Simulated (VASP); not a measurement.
# AlRu (P4/mmm) in VASP: a series of runs, part 2 of 2

VASP 6.6.1. Earlier steps stand in the parts before.

**3. Relaxation of cell and atoms, SCAN**

File INCAR:

```
PREC = Accurate
ENCUT = 600
EDIFF = 1E-7
ISMEAR = 1
SIGMA = 0.1
LREAL = F
LASPH = T
NELM = 80
ALGO = Normal
ISIF = 3
LWAVE = F
LCHARG = F
METAGGA = SCAN
LMIXTAU = T
IBRION = 2
NSW = 60
EDIFFG = -0.01
```

File KPOINTS:

```
Automatic mesh
0
Gamma
  9 9 7
```

File POSCAR:

```
AlRu
1.0
    2.8507109300      0.0000000000      0.0000000000
    0.0000000000      2.8507109300      0.0000000000
    0.0000000000      0.0000000000      3.8660285800
Al Ru
1 1
Direct
    0.5000000000      0.5000000000      0.5000000000
    0.0000000000      0.0000000000      0.0000000000
```

Potentials or basis: VASP PAW PBE potentials, release 64 (Al, Ru_pv).

Run with:

```bash
> cat potpaw_PBE.64/Al/POTCAR potpaw_PBE.64/Ru_pv/POTCAR > POTCAR
> mpirun -np 1 vasp_std > vasp.out
```

Run time: 12 min. Hardware: 1 thread of Intel Xeon 6975P-C (Granite Rapids), shared host; peak memory 0.17 GiB.

Results (log left out):

```yaml
Free_energy: -44.2734 eV
Relaxed_volume: 13.05 Å³/atom
Relaxed_cell: a = 2.977 Å, b = 2.977 Å, c = 2.945 Å, α = 90.00°, β = 90.00°, γ = 90.00°
Space_group_after_relaxing_to_0.05_Å: Pm-3m (No. 221)
Energy_gained_by_relaxing: 570.4 meV/atom
Ionic_steps: 11
Pressure_after_relaxing: -0.1 GPa
Band_gap_on_the_k_mesh: none (metal or under the smearing width)
```

Stress tensor (GPa, compression positive):
```
-0.11  0.00  0.00
 0.00 -0.11  0.00
 0.00  0.00  0.00
```

The path:
| step | energy change (eV) | largest force (eV/Å) | pressure (GPa) | volume (Å³) |
| --- | --- | --- | --- | --- |
| 1 | 0.0000 | 0.0000 | -23.40 | 31.42 |
| 2 | 0.1906 | 0.0000 | 65.15 | 22.05 |
| 3 | -0.4673 | 0.0000 | 3.14 | 26.56 |
| 4 | -0.8436 | 0.0000 | 5.25 | 25.88 |
| 5 | 0.2903 | 0.0000 | 59.87 | 22.51 |
| 6 | -1.0398 | 0.0000 | 8.87 | 25.29 |
| 7 | -1.0771 | 0.0000 | 15.01 | 24.66 |
| 8 | -1.0229 | 0.0000 | -10.32 | 27.56 |
| 9 | -1.1305 | 0.0000 | 2.69 | 25.80 |
| 10 | -1.1305 | 0.0000 | 2.92 | 25.78 |
| 11 | -1.1408 | 0.0000 | -0.07 | 26.10 |

Final structure:
```yaml
crystal:
  lattice:
    - [2.97666, 0.00000, 0.00000]
    - [0.00000, 2.97666, 0.00000]
    - [0.00000, 0.00000, 2.94512]
  atoms:
    - { symbol: Al, position: [0.50000, 0.50000, 0.50000] }
    - { symbol: Ru, position: [0.00000, 0.00000, 0.00000] }
```

Levels at points of the mesh, in eV from the Fermi level:
```
           k point  band 5  band 6  band 7  band 8  band 9  band 10  band 11  band 12
(0.00, 0.00, 0.00)   -3.78   -3.76    0.19    0.25    0.25     6.53     6.53     6.88
```

Caveat: the volume moved by over 15 % at a fixed basis, so the end points are rough; the PAW data sets were made with another functional, which shifts forces and pressure a little.

**4. Relaxation of the atoms, r2SCAN (atoms moved at random, drawn with an rms of 0.02 Å)**

File INCAR:

```
SYSTEM = AlRu
PREC = Accurate
ENCUT = 520
EDIFF = 1E-6
ISMEAR = 1
SIGMA = 0.1
LREAL = .FALSE.
LASPH = .TRUE.
NELM = 80
ALGO = Normal
ISIF = 2
LWAVE = .FALSE.
LCHARG = .FALSE.
METAGGA = R2SCAN
LMIXTAU = .TRUE.
IBRION = 2
NSW = 60
EDIFFG = -0.01
```

File KPOINTS:

```
regular mesh
0
G
  7 7 5
  0 0 0
```

File POSCAR:

```
AlRu
1.0
    2.8507109300      0.0000000000      0.0000000000
    0.0000000000      2.8507109300      0.0000000000
    0.0000000000      0.0000000000      3.8660285800
Al Ru
1 1
Direct
    0.4960150000      0.5008220000      0.5032530000
   -0.0017090000     -0.0056870000      0.0029400000
```

Potentials or basis: VASP PAW PBE potentials, release 64 (Al, Ru_pv).

Run with:

```bash
> cat potpaw_PBE.64/Al/POTCAR potpaw_PBE.64/Ru_pv/POTCAR > POTCAR
> mpirun -np 1 vasp_std > vasp.out
```

OUTCAR:

```text
SYSTEM = AlRu
   PREC = Accurate
   ENCUT = 520
   EDIFF = 1E-6
   ISMEAR = 1
   LREAL = .FALSE.
   LASPH = .TRUE.
   NELM = 80
   ISIF = 2
   METAGGA = R2SCAN
   IBRION = 2
   NSW = 60
   EDIFFG = -0.01

 ion  position               nearest neighbor table
   1  0.496  0.501  0.503-   2 2.78   2 2.78   2 2.79   2 2.79   2 2.80   2 2.80   2 2.80   2 2.81

   2  0.998  0.994  0.003-   1 2.78   1 2.78   1 2.79   1 2.79   1 2.80   1 2.80   1 2.80   1 2.81

  LATTYP: Found a simple tetragonal cell.
 ALAT       =     2.8507109300
 C/A-ratio  =     1.3561629625

  Lattice vectors:

 A1 = (   2.8507109300,   0.0000000000,   0.0000000000)
 A2 = (   0.0000000000,   2.8507109300,   0.0000000000)
 A3 = (   0.0000000000,   0.0000000000,   3.8660285800)

[... 305 lines left out ...]
      1     -34.5253      2.00000
      2     -34.3835      2.00000
      3     -34.3835      2.00000
      4      -0.8784      2.00000
      5       5.2642      2.00000
      6       5.4713      2.00000
      7       8.7430      2.03960
      8       8.7431      2.03958
      9       9.3635     -0.00000
     10       9.8039     -0.00000
     11      15.9861      0.00000
     12      17.4408      0.00000
[... 331 lines left out ...]
 k-point    24 :       0.4286    0.4286    0.0000
  band No.  band energies     occupation
      1     -34.6700      2.00000
      2     -34.6687      2.00000
      3     -34.4561      2.00000
      4       3.9064      2.00000
      5       6.0846      2.00000
      6       6.4731      2.00000
      7       6.6080      2.00000
      8       8.1486      2.00000
      9       8.4092      2.00000
     10      11.0188      0.00000
     11      14.5365      0.00000
     12      15.5072      0.00000

 [... further k-points ...]

------------------------ aborting loop because EDIFF is reached ----------------------------------------

  FORCE on cell =-STRESS in cart. coord.  units (eV):
  Direction    XX          YY          ZZ          XY          YZ          ZX
  --------------------------------------------------------------------------------------
  -------------------------------------------------------------------------------------
  Total       -3.3116030     -3.3116129     -5.9824470      0.0000075      0.0000039      0.0000109
  in kB     -168.8796922   -168.8801990   -305.0830097      0.0003800      0.0002014      0.0005579
  external PRESSURE =    -214.2809670 kB  Pullay stress =       0.0000000 kB
[... 17 lines left out ...]
  FREE ENERGIE OF THE ION-ELECTRON SYSTEM (eV)
  ---------------------------------------------------
  free  energy   TOTEN  =       -32.6880329266 eV

  energy  without entropy=      -32.6872228518  energy(sigma->0) =      -32.68776290

 reached required accuracy - stopping structural energy minimisation
```

CONTCAR:

```text
AlRu
   1.00000000000000
     2.8507109300000000    0.0000000000000000    0.0000000000000000
     0.0000000000000000    2.8507109300000000    0.0000000000000000
     0.0000000000000000    0.0000000000000000    3.8660285800000000
  Al              Ru
     1     1
Direct
     0.4971479289214389    0.4975579403108370    0.5029978383387370
     0.9971580710785629    0.9975770596891607    0.0031951616612663

  0.00000000E+00  0.00000000E+00  0.00000000E+00
  0.00000000E+00  0.00000000E+00  0.00000000E+00
```

Run time: 3.7 min. Hardware: 1 thread of Intel Xeon 6975P-C (Granite Rapids), shared host; peak memory 0.18 GiB.

Results:

- Free energy: -32.6880 eV
- Energy gained by relaxing: 0.2 meV/atom
- Ionic steps: 4
- Pressure after relaxing: -21.4 GPa
- Band gap on the k mesh: none (metal or under the smearing width)

Forces on the atoms (eV/Å):
```
Al   0.001 -0.001  0.002
Ru  -0.001  0.001 -0.002
```

The path:
```tsv
step	energy change (eV)	largest force (eV/Å)	pressure (GPa)
1	0.0000	0.0380	-21.42
2	-0.0001	0.0321	-21.42
3	-0.0003	0.0103	-21.43
4	-0.0004	0.0026	-21.43
```

Final structure:
```xyz
2
Lattice="2.8507 0.0000 0.0000 0.0000 2.8507 0.0000 0.0000 0.0000 3.8660" Properties=species:S:1:pos:R:3 pbc="T T T"
Al    1.4172    1.4184    1.9446
Ru    2.8426    2.8438    0.0124
```

Levels at points of the mesh, in eV from the Fermi level:
```tsv
k point	band 6	band 7	band 8	band 9	band 10	band 11	band 12
(0.00, 0.00, 0.00)	-3.37	-0.10	-0.10	0.52	0.97	7.15	8.60
```

Caveat: the PAW data sets were made with another functional, which shifts forces and pressure a little.

**5. Relaxation of cell and atoms, PBE**

File INCAR:

```
SYSTEM = AlRu
ALGO     = Normal         ! electronic algorithm
EDIFF    = 1E-7           ! SCF threshold, eV
EDIFFG   = -0.02          ! ionic threshold
ENCUT    = 600            ! plane-wave cutoff, eV
GGA      = PE             ! functional
IBRION   = 2              ! ionic algorithm
ISIF     = 3              ! what is computed and relaxed
ISMEAR   = 1              ! smearing method
LASPH    = .True.         ! aspherical terms in the spheres
LCHARG   = .False.        ! write CHGCAR
LREAL    = .False.        ! projectors in reciprocal space
LWAVE    = .False.        ! write WAVECAR
NELM     = 80             ! most SCF steps
NSW      = 40             ! ionic steps
PREC     = Accurate       ! precision mode
SIGMA    = 0.2            ! smearing width, eV
```

File KPOINTS:

```
k-points
0
Gamma
  9 9 7
  0 0 0
```

File POSCAR:

```
AlRu
1.0
    2.8507109300      0.0000000000      0.0000000000
    0.0000000000      2.8507109300      0.0000000000
    0.0000000000      0.0000000000      3.8660285800
Al Ru
1 1
Direct
    0.5000000000      0.5000000000      0.5000000000
    0.0000000000      0.0000000000      0.0000000000
```

Run with:

```bash
> cat potpaw_PBE.64/Al/POTCAR potpaw_PBE.64/Ru_pv/POTCAR > POTCAR
> mpirun -np 1 vasp_std > vasp.out
```

It took 5.7 min on 1 thread of AMD EPYC 7R43 (Zen 3), shared host; peak memory 0.14 GiB.

It converged, with:

- Free energy: -14.2683 eV
- Relaxed volume: 13.53 Å³/atom
- Relaxed cell: a = 3.010 Å, b = 3.010 Å, c = 2.986 Å, α = 90.00°, β = 90.00°, γ = 90.00°
- Space group after relaxing (to 0.05 Å): Pm-3m (No. 221)
- Energy gained by relaxing: 400.7 meV/atom
- Ionic steps: 12
- Pressure after relaxing: 0.1 GPa
- Band gap on the k mesh: none (metal or under the smearing width)

Stress tensor (GPa, compression positive):
```
 0.19  0.00  0.00
 0.00  0.19  0.00
 0.00  0.00 -0.01
```

The path:
```csv
step,energy change (eV),largest force (eV/Å),pressure (GPa),volume (Å³)
1,0.0000,0.0000,-17.21,31.42
2,0.0009,0.0000,34.97,24.32
3,-0.2638,0.0000,2.56,27.56
4,-0.4609,0.0000,2.83,27.19
5,-0.6749,0.0000,16.28,25.34
6,-0.7600,0.0000,7.29,26.22
7,-0.7684,0.0000,9.23,25.99
8,-0.6858,0.0000,-12.91,29.22
9,-0.8011,0.0000,0.03,27.07
10,-0.8011,0.0000,0.31,27.03
11,-0.8011,0.0000,0.48,27.01
12,-0.8014,0.0000,0.12,27.06
```

Final structure:
```cif
data_structure
_symmetry_space_group_name_H-M 'P 1'
_symmetry_Int_Tables_number 1
_cell_length_a 3.0102
_cell_length_b 3.0102
_cell_length_c 2.9863
_cell_angle_alpha 90.000
_cell_angle_beta 90.000
_cell_angle_gamma 90.000
_cell_volume 27.06
loop_
_atom_site_label
_atom_site_type_symbol
_atom_site_fract_x
_atom_site_fract_y
_atom_site_fract_z
_atom_site_occupancy
Al1 Al 0.50000 0.50000 0.50000 1
Ru1 Ru 0.00000 0.00000 0.00000 1
```

Levels at points of the mesh, in eV from the Fermi level:
```
           k point  band 5  band 6  band 7  band 8  band 9  band 10  band 11  band 12
(0.00, 0.00, 0.00)   -3.47   -3.45    0.19    0.23    0.23     5.99     5.99     6.24
```

**6. For comparison**

An earlier run on the cell as given: functional PBE; potentials or basis VASP PAW PBE potentials, release 64 (Al, Ru_pv); cutoff 520 eV; k mesh 9 × 9 × 7; occupations fermi-dirac, width 0.05 eV; no spin polarisation.

* Pressure: -17.1 GPa
* Band gap on the k mesh: none (metal or under the smearing width)

**7. The runs side by side**

| task | level | cell | k mesh | cutoff (eV) | smearing | gap on the mesh (eV) | pressure (GPa) | relaxed volume (Å³/atom) |
| --- | --- | --- | --- | --- | --- | --- | --- | --- |
| relaxation of cell and atoms | r2SCAN | relaxed | 9 × 9 × 7 | 600 | methfessel-paxton 0.1 eV | none | 0.0 | 13.26 |
| relaxation of cell and atoms | SCAN | relaxed | 9 × 9 × 7 | 600 | methfessel-paxton 0.1 eV | none | -0.1 | 13.05 |
| relaxation of the atoms | r2SCAN | atoms relaxed from: atoms moved at random, drawn with an rms of 0.02 Å | 7 × 7 × 5 | 520 | methfessel-paxton 0.1 eV | none | -21.4 | - |
| relaxation of cell and atoms | PBE | relaxed | 9 × 9 × 7 | 600 | methfessel-paxton 0.2 eV | none | 0.1 | 13.53 |
| single point | PBE | as given | 9 × 9 × 7 | 520 | fermi-dirac 0.05 eV | none | -17.1 | - |

Alike in all rows: potentials or basis VASP PAW PBE potentials, release 64 (Al, Ru_pv); no spin polarisation.

Caveats: the PAW data sets were made with another functional, which shifts forces and pressure a little (some runs); the volume moved by over 15 % at a fixed basis, so the end points are rough (some runs); so large a pressure means that the cell lies far from this level's equilibrium, or that cutoff or potentials fall short (some runs).

Absolute energies hang on the potentials; compare differences alone.
